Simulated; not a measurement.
What DFT gives for ZrGeTe

```
Ge Zr Te
1.0
     3.72491    0.00000    0.00000
     0.00000    3.72491    0.00000
     0.00000    0.00000    9.58368
Ge Zr Te
2 2 2
Direct
  0.00000 0.00000 0.00000
  0.50000 0.50000 0.00000
  0.00000 0.50000 0.22500
  0.50000 0.00000 0.77500
  0.00000 0.50000 0.63600
  0.50000 0.00000 0.36400
```

The numbers come from plane-wave PAW DFT: r2SCAN, no spin polarisation, 500 eV, 9×9×4 Γ-centred k points, fermi-dirac occupations (width 0.1112 eV). Nothing was relaxed.

- Forces: The largest is on Te5 (and as large on other atoms): 0.43 eV/Å, components (0.00, 0.00, 0.43). It makes 63° with the line to a nearest neighbour, Zr4 at 2.95 Å.
- Charges: Bader charges in e: Zr +1.59, Ge -0.65, Te -0.94. In the mean Zr gives up most and Te takes most.
- Formation energy: -0.88 eV an atom against the elements' usual phases (free molecules for gases, crystals otherwise, with no correction for O₂ or N₂), so it is bound against them; other compounds may still compete. Relaxing would lower it.
- Stress: The pressure is 2.7 GPa (compression positive), so with the atoms held at these fractions the cell would first expand. The principal stresses 1.6, 3.3, 3.3 GPa differ, so its shape would change too.
- Electronic structure: It is a metal, with about 0.46 states/eV a cell as the mean within 0.25 eV of the Fermi level, mostly Zr d (56 %), Ge p (20 %) and Te p (15 %).

Origin: a known structure type with other elements, at an estimated volume, so it need not be a known compound.

The run behind this (6 atoms in its input) took 76 s on one thread (processor not recorded). The program was a development build.
